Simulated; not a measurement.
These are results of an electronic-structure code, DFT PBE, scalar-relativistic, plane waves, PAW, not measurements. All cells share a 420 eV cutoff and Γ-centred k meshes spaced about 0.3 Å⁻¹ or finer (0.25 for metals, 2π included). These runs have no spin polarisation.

A search over trial structures of Mg₂TiN₂ gave this relaxed cell.

```yaml
crystal:
  lattice:
    - [3.05229, 0.00000, 0.00000]
    - [-1.52615, 2.64336, 0.00000]
    - [0.00000, 0.00000, 7.58927]
  atoms:
    - { symbol: Mg, position: [0.66667, 0.33333, 0.82066] }
    - { symbol: Mg, position: [0.33333, 0.66667, 0.17934] }
    - { symbol: Ti, position: [0.00000, 0.00000, 0.50000] }
    - { symbol: N, position: [0.66667, 0.33333, 0.34337] }
    - { symbol: N, position: [0.33333, 0.66667, 0.65663] }
```

Question: Does it survive phonon and random-displacement tests?

Answer: As far as tested, yes. The phonons on a 3×3×1 q mesh of the computed 5-atom cell show no imaginary mode. (Phonon run: 12×12×4 k mesh, Gaussian smearing of 0.10 eV.) After random moves of the atoms it relaxes back. The optical modes at Γ run from 177 to 552 cm⁻¹, and the highest mode on the mesh lies at 581 cm⁻¹. Mg is surrounded by 3 N at 2.16 Å and 3 Ti at 3.00 Å; Ti has 6 N at 2.13 Å and 6 Mg at 3.00 Å; N is surrounded by 3 Ti at 2.13 Å and 3 Mg at 2.16 Å.

Phonons of metals hang on the k mesh and the smearing.

Wall-clock times, where recorded: PBE cell relaxation (5 atoms), 41 s on one thread; PBE phonon run, 4.7 min on 3 threads. They ran on Intel Xeon at 2.7 GHz. Launch command of the longer: `dft run input.yaml --threads 3 --pin off --max-ram 7680MiB --backend cpu --events-out ev --progress --plain --runs-dir out`. The times give a sense of scale, and aren't a controlled comparison. The hosts were shared, and the program was a development build.
